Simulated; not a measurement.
The calculation used an electronic-structure code, DFT PBE, scalar-relativistic, plane waves, PAW. Cutoff 420 eV, Γ-centred meshes of about 0.25 Å⁻¹ or finer for metals and 0.3 Å⁻¹ for insulators (2π included), Gaussian smearing. No spin polarisation.

Structures of Y3ScRu4, relaxed with PBE:

A.

```cif
data_structure
_symmetry_space_group_name_H-M 'Im-3m'
_symmetry_Int_Tables_number 229
_cell_length_a 6.7186
_cell_length_b 6.7186
_cell_length_c 6.7186
_cell_angle_alpha 90.000
_cell_angle_beta 90.000
_cell_angle_gamma 90.000
_cell_volume 303.27
loop_
_atom_site_label
_atom_site_type_symbol
_atom_site_symmetry_multiplicity
_atom_site_Wyckoff_symbol
_atom_site_fract_x
_atom_site_fract_y
_atom_site_fract_z
_atom_site_occupancy
Y1 Y 6 b 0.50000 0.00000 0.00000 1
Sc1 Sc 2 a 0.00000 0.00000 0.00000 1
Ru1 Ru 8 c 0.25000 0.25000 0.25000 1
```

B.

```cif
data_structure
_symmetry_space_group_name_H-M 'R-3m:H'
_symmetry_Int_Tables_number 166
_cell_length_a 6.6315
_cell_length_b 6.6315
_cell_length_c 12.3950
_cell_angle_alpha 90.000
_cell_angle_beta 90.000
_cell_angle_gamma 120.000
_cell_volume 472.07
loop_
_atom_site_label
_atom_site_type_symbol
_atom_site_symmetry_multiplicity
_atom_site_Wyckoff_symbol
_atom_site_fract_x
_atom_site_fract_y
_atom_site_fract_z
_atom_site_occupancy
Y1 Y 9 d 0.16667 0.33333 0.83333 1
Sc1 Sc 3 b 0.33333 0.66667 0.16667 1
Ru1 Ru 9 e 0.16667 0.33333 0.33333 1
Ru2 Ru 3 a 0.00000 0.00000 0.00000 1
```

With PBE the energies per atom relative to A are: B +326 meV.

Problem. Does r2SCAN, as single points on these cells at 500 eV, keep the order?

Solution. The order stays A < B.

```csv
cell,group,"coarse PBE screen (meV/atom, to 10)","PBE, fine mesh (meV/atom)",r2SCAN at the PBE cell (meV/atom),r2SCAN pressure (GPa),gap PBE (eV),gap r2SCAN (eV)
A,Im-3m,0,0,0,-1.7,0.00,0.00
B,R-3m,310,326,362,-1.8,0.00,0.00
```

Energies count from A, gaps are read on the mesh, and pressure is positive in compression.

A magnetic state wasn't ruled out in cells without spin, among them R-3m. Trial moments fell under 0.15 μB along the way in Im-3m and R-3m; another start might hold them. With atoms moved at random, A came back. B had no clear such test and can be a saddle point.

Wall times, where recorded: PBE single point (2 runs, 8 atoms), 19 to 20 s each on one thread; r2SCAN single point (2 runs, 8 atoms), 37 to 42 s each on one thread; PBE cell relaxation (2 runs, 8 atoms), 70 s to 2.1 min each on one thread; PBE phonon run, 24 min on 3 threads. They ran on Arm Neoverse V1. Launch command of the longest: `dft run input.yaml --threads 3 --pin off --max-ram 7680MiB --backend cpu --events-out ev --progress --plain --runs-dir out`. The times give a sense of scale, and aren't a controlled comparison. The hosts were shared with other jobs. The program was a development build.
